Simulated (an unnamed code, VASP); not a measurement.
C in VASP and in the unnamed code

The input INCAR:

```
SYSTEM = C
PREC = Accurate ; ENCUT = 600
EDIFF = 1E-7 ; ISMEAR = 0
SIGMA = 0.1 ; LREAL = .False.
LASPH = .True. ; NELM = 100
ALGO = Normal ; ISIF = 3
LWAVE = .False. ; LCHARG = .False.
GGA = PE ; IBRION = 2
NSW = 90 ; EDIFFG = -0.04
```

Contents of KPOINTS:

```
regular mesh
0
Gamma
  6 6 8
  0 0 0
```

The input POSCAR:

```
C
1.0
    1.9867183600     -2.1510791600      0.0000000000
    1.9867183600      2.1510791600      0.0000000000
    0.0000000000      0.0000000000      2.3446249300
C
4
Direct
    0.4726468500      0.1522683100      0.8654439000
    0.5273531500      0.8477316900      0.3654439000
    0.8477316900      0.5273531500      0.6345561000
    0.1522683100      0.4726468500      0.1345561000
```

Input for the unnamed code:

```yaml
crystal:
  lattice:
    - [1.98671836, -2.15107916, 0.0]
    - [1.98671836, 2.15107916, 0.0]
    - [0.0, 0.0, 2.34462493]
  atoms:
    - { symbol: C, position: [0.47264685, 0.15226831, 0.8654439] }
    - { symbol: C, position: [0.52735315, 0.84773169, 0.3654439] }
    - { symbol: C, position: [0.84773169, 0.52735315, 0.6345561] }
    - { symbol: C, position: [0.15226831, 0.47264685, 0.1345561] }
basis:
  ecutwfc: 420
kpoints:
  mp_grid: { grid: [6, 6, 8] }
hamiltonian:
  xc: pbe
scf:
  occupations: { method: gaussian, width: 0.1 }
  lower_state_search: "off"
output:
  forces: true
  stress: true
  eigenvalues: true
relax:
  adjacent_minimum: "off"
  f_tol: 0.04
  max_steps: 70
  cell: { stress_tol: 0.4 }
```

Alike in both runs: task relaxation of cell and atoms; functional PBE; k mesh 6 × 6 × 8; occupations gaussian, width 0.1 eV; no spin polarisation.

```csv
,VASP,unnamed code
version,VASP 6.6.1,unnamed code
potentials or method,"VASP PAW PBE potentials, release 64 (C)","scalar-relativistic, plane waves, PAW"
plane-wave cutoff (eV),600,420
valence electrons in the cell,16,16
```

The unnamed code gave:

```
gap on the k mesh at the Fermi level, each at its own relaxed structure (eV) : 1.08
relaxed volume (Å³/atom)                                                     : 5.91
relaxed cell length with the largest relative difference (Å)                 : 2.452
energy change over the relaxation (meV/atom)                                 : -316
```

Task: Estimate VASP's values.

Result: gap on the k mesh at the Fermi level, each at its own relaxed structure (eV): 1.06; relaxed volume (Å³/atom): 5.91; relaxed cell length with the largest relative difference (Å): 2.452; energy change over the relaxation (meV/atom): -317.

Caveats: the volume moved by over 15 % (VASP).

Run times:

- unnamed code: 21 s of wall time on 1 thread of an Arm Neoverse V1, started by `dft run input.yaml --threads 1 --pin off --max-ram 2560MiB --backend cpu --events-out ev --progress --plain --runs-dir out`.

Each time is that of a single run on a shared host, so it is rough. The unnamed code's time covers its whole relaxation, of 10 steps. The unnamed code was a development build.
